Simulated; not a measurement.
Steps from a short run of molecular dynamics on a 1×1×1 supercell (4 atoms) of CSi (ordering on diamond), relaxed with r2SCAN; forces from PBEsol in a PAW code, 6×6×6 mesh, Fermi-Dirac smearing of 0.086 eV, Langevin thermostat and barostat (NPT), set at 1000 K. Classical nuclei, no spin polarisation; a few dozen steps show the first response, not equilibrium. The structure comes from a prototype and may be hypothetical.

**Question.** At 18 fs the positions in Å are
```
cell (Å): 1.265 0.730 7.168; -1.265 0.730 7.168; 0.000 -1.461 7.168
C   -0.046  -0.003   3.677
Si   0.045   0.010  15.591
C   -0.055  -0.010  17.751
Si   0.111  -0.117   5.935
```
What are the forces, and how far does the free energy (smearing included) lie above that of step 0, with the atoms on their sites?

**Answer.** 25.4 meV an atom; forces in eV/Å:
```
cell (Å), as above: 1.265 0.730 7.168; -1.265 0.730 7.168; 0.000 -1.461 7.168
C   -0.158  -0.425   1.063
Si  -0.173   0.014  -0.237
C    0.488   0.312  -0.686
Si  -0.158   0.099  -0.140
```

**Question.** At 24 fs the positions in Å are
```
cell (Å): 1.265 0.730 7.168; -1.265 0.730 7.168; 0.000 -1.461 7.168
C   -0.065  -0.035   3.707
Si   0.076  -0.002  15.542
C   -0.053  -0.041  17.713
Si   0.155  -0.155   5.973
```
What are the forces, and how far does the free energy (smearing included) lie above that of step 0, with the atoms on their sites?

**Answer.** 29.7 meV an atom; forces in eV/Å:
```
cell (Å), as above: 1.265 0.730 7.168; -1.265 0.730 7.168; 0.000 -1.461 7.168
C    0.745  -0.383   0.044
Si  -0.228  -0.015   0.422
C   -0.275   0.286   0.270
Si  -0.242   0.112  -0.736
```

**Question.** At 48 fs the positions in Å are
```
cell (Å): 1.267 0.731 7.178; -1.267 0.731 7.178; 0.000 -1.463 7.178
C    0.001  -0.071   3.638
Si   0.203  -0.093  15.514
C   -0.021  -0.084  17.804
Si   0.344  -0.307   6.028
```
What are the forces, and how far does the free energy (smearing included) lie above that of step 0, with the atoms on their sites?

**Answer.** 72.5 meV an atom; forces in eV/Å:
```
cell (Å), as above: 1.267 0.731 7.178; -1.267 0.731 7.178; 0.000 -1.463 7.178
C   -0.657  -0.748   0.693
Si  -0.266   0.052   0.431
C    1.119   0.567  -0.503
Si  -0.195   0.129  -0.621
```

**Question.** At 54 fs the positions in Å are
```
cell (Å): 1.267 0.731 7.178; -1.267 0.731 7.178; 0.000 -1.463 7.178
C    0.046  -0.111   3.618
Si   0.227  -0.119  15.525
C   -0.005  -0.086  17.852
Si   0.371  -0.356   5.992
```
What are the forces, and how far does the free energy (smearing included) lie above that of step 0, with the atoms on their sites?

**Answer.** 95.0 meV an atom; forces in eV/Å:
```
cell (Å), as above: 1.267 0.731 7.178; -1.267 0.731 7.178; 0.000 -1.463 7.178
C   -1.793   0.851   1.199
Si  -0.230   0.062   0.060
C    2.179  -1.030  -1.132
Si  -0.156   0.118  -0.127
```

**Question.** At 60 fs the positions in Å are
```
cell (Å): 1.266 0.731 7.174; -1.266 0.731 7.174; 0.000 -1.462 7.174
C    0.058  -0.121   3.634
Si   0.245  -0.141  15.529
C    0.055  -0.109  17.852
Si   0.394  -0.409   5.940
```
What are the forces, and how far does the free energy (smearing included) lie above that of step 0, with the atoms on their sites?

**Answer.** 78.4 meV an atom; forces in eV/Å:
```
cell (Å), as above: 1.266 0.731 7.174; -1.266 0.731 7.174; 0.000 -1.462 7.174
C    0.139   0.330   1.182
Si  -0.214   0.063  -0.111
C    0.268  -0.565  -1.330
Si  -0.193   0.173   0.258
```

**Question.** At 84 fs the positions in Å are
```
cell (Å): 1.263 0.729 7.159; -1.263 0.729 7.159; 0.000 -1.459 7.159
C    0.242  -0.139   3.848
Si   0.273  -0.192  15.597
C    0.190  -0.143  17.628
Si   0.500  -0.500   5.736
```
What are the forces, and how far does the free energy (smearing included) lie above that of step 0, with the atoms on their sites?

**Answer.** 103.4 meV an atom; forces in eV/Å:
```
cell (Å), as above: 1.263 0.729 7.159; -1.263 0.729 7.159; 0.000 -1.459 7.159
C   -1.012  -0.652  -2.912
Si  -0.219   0.131   0.304
C    1.592  -0.063   1.622
Si  -0.361   0.584   0.985
```

The PBEsol dynamics run behind this (4 atoms in its input) took 37 s on 4 threads of Arm Neoverse V2, with a peak memory of 0.42 GiB. Command: `dft run input.yaml --threads 4 --pin off --max-ram 3686MiB --backend cpu --events-out ev --progress --plain --runs-dir out`. The host was shared, and the program was a development build.
